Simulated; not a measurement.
# RhTe (zincblende): a single-point run

The task is a single-point run on RhTe (zincblende). The structure is shown as the input types it.

Program: an electronic-structure code. Level of theory: DFT r2SCAN, scalar-relativistic, plane waves, PAW. These are calculated values, not measurements.

1 further run of the same task is left out (it didn't finish). Runs told in other sessions of the task aren't counted.

### 1 The starting structure

It takes space group F-43m (No. 216, cubic). The conventional cell has a = 5.871 Å, b = 5.871 Å, c = 5.871 Å, α = 90.00°, β = 90.00°, γ = 90.00°. Rh (site symmetry -43m) has 4 Te at 2.54 Å in its first shell of neighbours. Te (site symmetry -43m) is surrounded by 4 Rh at 2.54 Å.

Coordinates:

```xyz
2
Lattice="0.0000 2.9354 2.9354 2.9354 0.0000 2.9354 2.9354 2.9354 0.0000" Properties=species:S:1:pos:R:3 pbc="T T T"
Rh    0.0000    0.0000    0.0000
Te    1.4677    1.4677    1.4677
```

### 2 Running it

input.yaml reads:

```yaml
crystal:
  lattice:
    - [0.0, 2.9354142222, 2.9354142222]
    - [2.9354142222, 0.0, 2.9354142222]
    - [2.9354142222, 2.9354142222, 0.0]
  atoms:
    - { symbol: Rh, position: [0.0, 0.0, 0.0] }
    - { symbol: Te, position: [0.25, 0.25, 0.25] }
basis:
  ecutwfc: 500
  ecutrho_ratio: 1
kpoints:
  mp_grid: { grid: [10, 10, 10] }
hamiltonian:
  xc: r2scan
scf:
  occupations: { method: gaussian, width: 0.05 }
  max_iter: 50
output:
  forces: true
  stress: true
```

Started as:

```console
$ dft run input.yaml --threads 2 --pin off --max-ram 2662MiB --backend cpu --events-out ev --progress --plain --runs-dir out
```

Q: Will this input give a usable result? If not, why, and what should change?

The run converged and reported no error, with warnings (cutoff below recommended). Its log warns: «basis.ecutrho_ratio = 1 (ecutrho = 500 eV) is below the records' recommended 2000 eV»

Look at the input: basis.ecutrho_ratio is 1. The density cutoff must be at least four times the energy cutoff of the waves.

To check: set basis.ecutrho_ratio to 4.

Time and hardware: of two timed runs behind this (inputs of 2 atoms), the shorter took 4 s of wall time and the longer 5.5 s, on 2 threads of Arm Neoverse V2. Of these: r2SCAN single point, 5.5 s. The hosts were shared, so the times are rough. The program was a development build.
